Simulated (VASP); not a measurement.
# CaSe in VASP: work function with PBE

Aim: the work function of CaSe with PBE.

Everything below comes from runs of VASP 6.6.1. Logs are shortened: lines on timing, memory, paths and dates and some standing lists are left out, and cuts for length are marked.

## Step 1: The structure

The cell holds a slab with vacuum, 8 atoms: a = 4.218 Å, b = 4.218 Å, c = 22.948 Å, α = 90.00°, β = 90.00°, γ = 90.00°.

The cell was built by a generator and needn't be a form met in nature.

## Step 2: Work function, PBE

INCAR

```
  ALGO = Normal
  DIPOL = 0.5 0.5 0.500
  EDIFF = 1E-7
  ENCUT = 700
  GGA = PE
  IDIPOL = 3
  ISIF = 2
  ISMEAR = 0
  KPAR = 2
  LASPH = T
  LCHARG = T
  LDIPOL = T
  LREAL = F
  LVACPOTAV = T
  LVHAR = T
  LWAVE = F
  NELM = 60
  PREC = Accurate
  SIGMA = 0.03
```

KPOINTS

```
k-points
0
Gamma
  6 6 1
```

POSCAR

```
CaSe                                    
1.0
    4.2180616100      0.0000000000      0.0000000000
    0.0000000000      4.2180616100      0.0000000000
    0.0000000000      0.0000000000     22.9478600000
  Ca              Se            
     4     4
Direct
     0.0000000000000000    0.0000000000000000    0.3092817302075666
     0.5000000000000000    0.5000000000000000    0.4332696846489404
     0.0000000000000000    0.0000000000000000    0.5667303153510596
     0.5000000000000000    0.5000000000000000    0.6907182697924334
     0.5000000000000000    0.5000000000000000    0.3025148814092783
     0.0000000000000000    0.0000000000000000    0.4359703824795456
     0.5000000000000000    0.5000000000000000    0.5640296175204546
     0.0000000000000000    0.0000000000000000    0.6974851185907216
```

Potentials or basis: VASP PAW PBE potentials, release 64 (Ca_sv, Se).

Run with:

```bash
> cat potpaw_PBE.64/Ca_sv/POTCAR potpaw_PBE.64/Se/POTCAR > POTCAR
> mpirun -np 2 vasp_std > vasp.out
```

OUTCAR:

```text
EDIFF = 1E-7
   ENCUT = 700
   GGA = PE
   ISIF = 2
   ISMEAR = 0
   LASPH = T
   LREAL = F
   NELM = 60
   PREC = Accurate

 ion  position               nearest neighbor table
   1  0.000  0.000  0.309-   6 2.91
   2  0.500  0.500  0.433-   6 2.98   6 2.98   6 2.98   6 2.98
   3  0.000  0.000  0.567-   7 2.98   7 2.98   7 2.98   7 2.98
   4  0.500  0.500  0.691-   7 2.91
   5  0.500  0.500  0.303-
   6  0.000  0.000  0.436-   1 2.91   2 2.98   2 2.98   2 2.98   2 2.98
   7  0.500  0.500  0.564-   4 2.91   3 2.98   3 2.98   3 2.98   3 2.98
   8  0.000  0.000  0.697-

  LATTYP: Found a simple tetragonal cell.
 ALAT       =     4.2180616100
 C/A-ratio  =     5.4403804690

  Lattice vectors:

 A1 = (   4.2180616100,   0.0000000000,   0.0000000000)
 A2 = (   0.0000000000,   4.2180616100,   0.0000000000)
 A3 = (   0.0000000000,   0.0000000000,  22.9478600000)

Analysis of symmetry for initial positions (statically):
=====================================================================
 Subroutine PRICEL returns:
 Original cell was already a primitive cell.

 Routine SETGRP: Setting up the symmetry group for a
 simple tetragonal supercell.

 Subroutine GETGRP returns: Found 16 space group operations
 (whereof  8 operations were pure point group operations)
 out of a pool of 16 trial point group operations.

The static configuration has the point symmetry C_4v.
 The point group associated with its full space group is D_4h.

Analysis of symmetry for dynamics (positions and initial velocities):
=====================================================================
 Subroutine PRICEL returns:
 Original cell was already a primitive cell.

 Routine SETGRP: Setting up the symmetry group for a
 simple tetragonal supercell.

 Subroutine GETGRP returns: Found 16 space group operations
 (whereof  8 operations were pure point group operations)
 out of a pool of 16 trial point group operations.

The dynamic configuration has the point symmetry C_4v.
 The point group associated with its full space group is D_4h.

 Subroutine INISYM returns: Found 16 space group operations
 (whereof  8 operations are pure point group operations),
 and found     1 'primitive' translations

----------------------------------------------------------------------------------------

                                     Primitive cell

  volume of cell :     408.2893

  direct lattice vectors                    reciprocal lattice vectors
     4.218061610  0.000000000  0.000000000     0.237075722  0.000000000  0.000000000
     0.000000000  4.218061610  0.000000000     0.000000000  0.237075722  0.000000000
     0.000000000  0.000000000 22.947860000     0.000000000  0.000000000  0.043577048

  length of vectors
     4.218061610  4.218061610 22.947860000     0.237075722  0.237075722  0.043577048

  position of ions in fractional coordinates (direct lattice)
     0.000000000  0.000000000  0.309281730
     0.500000000  0.500000000  0.433269685
     0.000000000  0.000000000  0.566730315
     0.500000000  0.500000000  0.690718270
     0.500000000  0.500000000  0.302514881
     0.000000000  0.000000000  0.435970382
     0.500000000  0.500000000  0.564029618
     0.000000000  0.000000000  0.697485119

  ion indices of the primitive-cell ions
   primitive index   ion index
                 1           1
                 2           2
                 3           3
                 4           4
                 5           5
                 6           6
                 7           7
                 8           8

----------------------------------------------------------------------------------------

 KPOINTS: k-points

Automatic generation of k-mesh.
 Grid dimensions read from file:
 generate k-points for:    6    6    1

 Generating k-lattice:

  Cartesian coordinates                     Fractional coordinates (reciprocal lattice)
     0.039512620  0.000000000  0.000000000     0.166666667  0.000000000  0.000000000
     0.000000000  0.039512620  0.000000000     0.000000000  0.166666667  0.000000000
     0.000000000  0.000000000  0.043577048     0.000000000  0.000000000  1.000000000

  Length of vectors
     0.039512620  0.039512620  0.043577048

  Shift w.r.t. Gamma in fractional coordinates (k-lattice)
     0.000000000  0.000000000  0.000000000

 Subroutine IBZKPT returns following result:
 ===========================================

 Found     10 irreducible k-points:

 Following reciprocal coordinates:
            Coordinates               Weight
  0.000000  0.000000  0.000000      1.000000
  0.166667  0.000000  0.000000      4.000000
  0.333333  0.000000  0.000000      4.000000
  0.500000  0.000000  0.000000      2.000000
  0.166667  0.166667  0.000000      4.000000
  0.333333  0.166667  0.000000      8.000000
  0.500000  0.166667  0.000000      4.000000
  0.333333  0.333333  0.000000      4.000000
  0.500000  0.333333  0.000000      4.000000
  0.500000  0.500000  0.000000      1.000000
   k-points           NKPTS =     10   k-points in BZ     NKDIM =     10   number of bands    NBANDS=     38
   number of dos      NEDOS =    301   number of ions     NIONS =      8
   total plane-waves  NPLWV = 259200
   dimension x,y,z NGX =    36 NGY =   36 NGZ =  200
   dimension x,y,z NGXF=    72 NGYF=   72 NGZF=  400
   ions per type =               4   4
   NGX,Y,Z   is equivalent  to a cutoff of  14.19, 14.19, 14.49 a.u.
   NGXF,Y,Z  is equivalent  to a cutoff of  28.38, 28.38, 28.98 a.u.
 SYSTEM =  unknown system
   PREC   = accura    normal or accurate (medium, high low for compatibility)
   ISTART =      0    job   : 0-new  1-cont  2-samecut
   ICHARG =      2    charge: 1-file 2-atom 10-const
   ISPIN  =      1    spin polarized calculation?
   LNONCOLLINEAR =      F non collinear calculations
   LSORBIT =      F    spin-orbit coupling
   LASPH  =      T    aspherical Exc in radial PAW
   ENCUT  =  700.0 eV  51.45 Ry    7.17 a.u.   9.10  9.10 49.50*2*pi/ulx,y,z
   NELM   =     60;   NELMIN=  2; NELMDL= -5     # of ELM steps
   EDIFF  = 0.1E-06   stopping-criterion for ELM
   LREAL  =      F    real-space projection
   EDIFFG = 0.1E-05   stopping-criterion for IOM
   NSW    =      0    number of steps for IOM
   IBRION =     -1    ionic relax: 0-MD 1-quasi-New 2-CG
   NFREE  =      0    steps in history (QN), initial steepest desc. (CG)
   ISIF   =      2    stress and relaxation
   ISYM   =      2    0-nonsym 1-usesym 2-fastsym
   POTIM  = 0.5000    time-step for ionic-motion
   TEBEG  =    0.0;   TEEND  =   0.0 temperature during run
   PSTRESS=    0.0 pullay stress
   NELECT =      64.0000    total number of electrons
   NUPDOWN=      -1.0000    fix difference up-down
   EMIN   =  10.00;   EMAX   =-10.00  energy-range for DOS
   EFERMI =   0.00;   METHOD = LEGACY
   ISMEAR =     0;   SIGMA  =   0.03  broadening in eV -4-tet -1-fermi 0-gaus
   EFERMI_NEDOS =   21; number of points for ismear=-14 and -15
   IALGO  =     38    algorithm
   IMIX   =      4    mixing-type and parameters
     AMIX     =   0.40;   BMIX     =  1.00
     AMIX_MAG =   1.60;   BMIX_MAG =  1.00
  volume/ion in A,a.u.               =      51.04       344.41
  Fermi-wavevector in a.u.,A,eV,Ry     =   0.882698  1.668057 10.601058  0.779156
  Thomas-Fermi vector in A             =   2.003364
   LORBIT       =      0    0 simple, 1 ext, 2 COOP (PROOUT), +10 PAW based schemes
   GGA     = PE    functional components
   LHFCALC =     F    Hartree Fock is set to
   AEXX    =    0.0000 exact exchange contribution
   IVDW    =     0    specifies the selected vdW correction
   LEPSILON=     F    determine dielectric tensor
   LRPA    =     F    only Hartree local field effects (RPA)
 non-spin polarized calculation
 Gauss-broadening in eV      SIGMA  =   0.03
  energy-cutoff  :      700.00
  volume of cell :      408.29
 maximum number of plane-waves:     17218
   NGX = 19   NGY = 19   NGZ = 99

 number of electron      63.9999997 magnetization

 dipolmoment           0.000000      0.000000      0.000000 electrons x Angstroem

 Free energy of the ion-electron system (eV)
  ---------------------------------------------------
  ext. energy  EPLUGINS =         0.00000000
  ---------------------------------------------------
  free energy    TOTEN  =       -37.13480996 eV

  energy without entropy =      -37.13480996  energy(sigma->0) =      -37.13480996

 E-fermi :  -0.9989     XC(G=0):  -5.2497

 val. band max:       -1.1450597893   @ k =   0.0000   0.0000   0.0000
 cond. band min:       1.0902021950   @ k =   0.0000   0.0000   0.0000
 fundamental gap:      2.2352619842
 Fermi energy:        -0.9988949069

 k-point     1 :       0.0000    0.0000    0.0000
  band No.  band energies     occupation
      1     -41.1783      2.00000
      2     -41.1783      2.00000
      3     -40.8980      2.00000
      4     -40.8947      2.00000
      5     -22.2720      2.00000
      6     -22.2718      2.00000
[... 30 lines left out ...]
     37       2.3280      0.00000
     38       2.4407      0.00000

 k-point     2 :       0.1667    0.0000    0.0000
  band No.  band energies     occupation
      1     -41.1778      2.00000
      2     -41.1778      2.00000
      3     -40.8973      2.00000
      4     -40.8945      2.00000
      5     -22.2714      2.00000
      6     -22.2711      2.00000
[... 30 lines left out ...]
     37       2.5984      0.00000
     38       2.7841      0.00000
[... 285 lines left out ...]
     37       3.5794      0.00000
     38       3.5796      0.00000

 k-point    10 :       0.5000    0.5000    0.0000
  band No.  band energies     occupation
      1     -41.1745      2.00000
      2     -41.1745      2.00000
      3     -40.8925      2.00000
      4     -40.8925      2.00000
      5     -22.2639      2.00000
      6     -22.2639      2.00000
[... 30 lines left out ...]
     37       3.6376      0.00000
     38       3.6996      0.00000

------------------------ aborting loop because EDIFF is reached ----------------------------------------

  FORCE on cell =-STRESS in cart. coord.  units (eV):
  Direction    XX          YY          ZZ          XY          YZ          ZX
  --------------------------------------------------------------------------------------
  -------------------------------------------------------------------------------------
  Total       -2.0973045     -2.0973045     -0.1162154      0.0000000      0.0000000      0.0000000
  in kB       -8.2300796     -8.2300796     -0.4560433      0.0000000      0.0000000      0.0000000
  external PRESSURE =      -5.6387342 kB  Pullay stress =       0.0000000 kB

 VOLUME and BASIS-vectors are now :
 -----------------------------------------------------------------------------
  energy-cutoff  :      700.00
  volume of cell :      408.29
      direct lattice vectors                 reciprocal lattice vectors
     4.218061610  0.000000000  0.000000000     0.237075722  0.000000000  0.000000000
     0.000000000  4.218061610  0.000000000     0.000000000  0.237075722  0.000000000
     0.000000000  0.000000000 22.947860000     0.000000000  0.000000000  0.043577048

 POSITION                                       TOTAL-FORCE (eV/Angst)
 -----------------------------------------------------------------------------------
      0.00000      0.00000      7.09735         0.000000      0.000000      0.004370
      2.10903      2.10903      9.94261         0.000000     -0.000000      0.008993
      0.00000      0.00000     13.00525         0.000000      0.000000     -0.008993
      2.10903      2.10903     15.85051        -0.000000     -0.000000     -0.004370
      2.10903      2.10903      6.94207         0.000000     -0.000000      0.002625
      0.00000      0.00000     10.00459         0.000000      0.000000      0.007113
      2.10903      2.10903     12.94327         0.000000     -0.000000     -0.007113
      0.00000      0.00000     16.00579         0.000000      0.000000     -0.002625
 -----------------------------------------------------------------------------------
    total drift:                                0.000000      0.000000      0.000000

  FREE ENERGIE OF THE ION-ELECTRON SYSTEM (eV)
  ---------------------------------------------------
  free  energy   TOTEN  =       -37.1348099618 eV

  energy  without entropy=      -37.1348099618  energy(sigma->0) =      -37.13480996

 vacuum level on the upper side and lower side of the slab         3.675         3.675
```

Wall time 2.4 min (2 MPI ranks of Intel Xeon 6975P-C (Granite Rapids), shared host); peak memory 0.65 GiB.

Results:

```yaml
Free_energy: -37.1348 eV
Largest_force: 0.009 eV/Å
Band_gap_on_the_k_mesh: 2.24 eV, direct
Ionisation_potential_of_the_upper_face: 4.82 eV
```

Forces on the atoms (eV/Å):
```
Ca   0.000  0.000  0.004
Ca   0.000  0.000  0.009
Ca   0.000  0.000 -0.009
Ca   0.000  0.000 -0.004
Se   0.000  0.000  0.003
Se   0.000  0.000  0.007
Se   0.000  0.000 -0.007
Se   0.000  0.000 -0.003
```

Levels at points of the mesh, in eV from the valence-band top:
| k point | band 29 | band 30 | band 31 | band 32 | band 33 | band 34 | band 35 | band 36 |
| --- | --- | --- | --- | --- | --- | --- | --- | --- |
| (0.00, 0.00, 0.00) | -0.15 | -0.15 | 0.00 | 0.00 | 2.24 | 2.56 | 2.98 | 3.14 |
| (0.50, 0.00, 0.00) | -0.84 | -0.84 | -0.81 | -0.81 | 4.01 | 4.01 | 4.55 | 4.55 |
| (0.50, 0.50, 0.00) | -1.05 | -1.05 | -0.50 | -0.50 | 2.46 | 2.46 | 3.43 | 3.43 |

Expect the measured gap to be larger: semilocal functionals such as PBE lack the derivative discontinuity.
